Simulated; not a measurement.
## How far is PAW off for TiSi?

```yaml
crystal:
  lattice:
    - [0.00000, 2.89542, 2.89542]
    - [2.89542, 0.00000, 2.89542]
    - [2.89542, 2.89542, 0.00000]
  atoms:
    - { symbol: Ti, position: [0.00000, 0.00000, 0.00000] }
    - { symbol: Si, position: [0.25000, 0.25000, 0.25000] }
```

Atoms are numbered in the order listed.

The structure comes from a relaxation in the same program, started in the zincblende type, and has space group F-43m. Whether it is a known phase or the ground state wasn't checked.

Levels of theory: DFT, PBE, PAW with the program's default frozen-core files, scalar-relativistic; DFT, PBE, all-electron LAPW, scalar-relativistic.

For PAW: a Γ-centred 12×12×12 k mesh, Fermi–Dirac smearing of 0.05 eV, cutoff 420 eV, no spin polarisation. LAPW targets a basis error of 1 meV/atom. The runs share mesh, smearing and spin set-up. Plane-wave (PAW) pressures include the program's estimate of the Pulay term.

Stress and pressure are positive in compression.

Levels count from the top of the valence band.

PAW results:

```csv
quantity,PAW
pressure (GPa),0.03
band gap (eV),0.160
highest filled level at L (eV),-0.669
lowest empty level at L (eV),1.319
highest filled level at X (eV),0.000
lowest empty level at X (eV),0.160
highest filled level at Γ (eV),-0.933
lowest empty level at Γ (eV),1.093
```

Q: What does full-potential LAPW give for the same quantities?

A: 
| quantity | LAPW |
| --- | --- |
| pressure (GPa) | 0.01 |
| band gap (eV) | 0.161 |
| highest filled level at L (eV) | -0.669 |
| lowest empty level at L (eV) | 1.319 |
| highest filled level at X (eV) | 0.000 |
| lowest empty level at X (eV) | 0.161 |
| highest filled level at Γ (eV) | -0.933 |
| lowest empty level at Γ (eV) | 1.093 |

Of two timed runs behind this (inputs of 2 atoms), the shorter took 31 s of wall time and the longer 34 s, on one thread of Arm Neoverse V1. Launch command: `dft run input.yaml --threads 1 --pin off --max-ram 2048MiB --backend cpu --events-out ev --progress --plain --runs-dir out`. The hosts were shared, and the program was a development build.
